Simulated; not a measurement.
Method: DFT PBE, scalar-relativistic, plane waves, PAW. All cells share a 420 eV cutoff and Γ-centred k meshes spaced about 0.3 Å⁻¹ or finer (0.25 for metals, 2π included). No spin polarisation.

Structures of GeAs2, relaxed with PBE:

A. Space group Ibam (No. 72), orthorhombic, a = 4.265 Å, b = 10.269 Å, c = 6.627 Å. Around Ge lie 4 As at 2.52 Å; As is surrounded by 2 Ge at 2.52 Å and 1 As at 2.56 Å.

B. Space group P-3m1 (No. 164), trigonal, a = 3.777 Å, c = 12.569 Å. Around Ge lie 3 As at 2.47 Å and 1 Ge at 2.48 Å; As on its first site has 3 Ge at 2.47 Å; As on its second site is surrounded by 3 As at 2.56 Å.

C. Space group P-42_1m (No. 113), tetragonal, a = 5.267 Å, c = 5.624 Å. Ge has 4 As at 2.49 Å; around As lie 1 As at 2.48 Å and 2 Ge at 2.49 Å.

With PBE the energies per atom relative to A are: B −59 meV, C −95 meV.

Question: Does r2SCAN, as single points on these cells at 500 eV, keep the order?

Answer: The order stays C < B < A.

| cell | group | coarse PBE screen (meV/atom, to 10) | PBE, fine mesh (meV/atom) | r2SCAN at the PBE cell (meV/atom) | r2SCAN pressure (GPa) | gap PBE (eV) | gap r2SCAN (eV) |
| --- | --- | --- | --- | --- | --- | --- | --- |
| A | Ibam | 0 | 0 | 0 | -1.8 | 0.00 | 0.00 |
| B | P-3m1 | -40 | -59 | -81 | -2.1 | 0.00 | 0.00 |
| C | P-42_1m | -90 | -95 | -113 | -2.1 | 1.06 | 1.30 |

Energies count from A, gaps are read on the mesh, and pressure is positive in compression.

Weakly bound directions are ill-defined at this level, which has no dispersion term (Ibam, P-3m1, P-42_1m), and this can change margins and order among such cells. Kohn–Sham gaps at this level usually fall short of measured ones. The zero gap of Ibam may come from the functional, which often closes small gaps, or the cell may be a true semimetal. With atoms moved at random, C came back. A and B had no clear such test and can be saddle points.

Wall times, where recorded: r2SCAN single point (3 runs, 6 atoms), 43 to 74 s each on one thread; PBE cell relaxation (3 runs, 6 atoms), 2.9 to 4.1 min each on one thread; PBE phonon run, 5.3 min on 3 threads. They ran on Intel Xeon at 2.7 GHz. Launch command of the longest: `dft run input.yaml --threads 3 --pin off --max-ram 7680MiB --backend cpu --events-out ev --progress --plain --runs-dir out`. Each time covers all that its run computed. The hosts were shared, and the program was a development build.
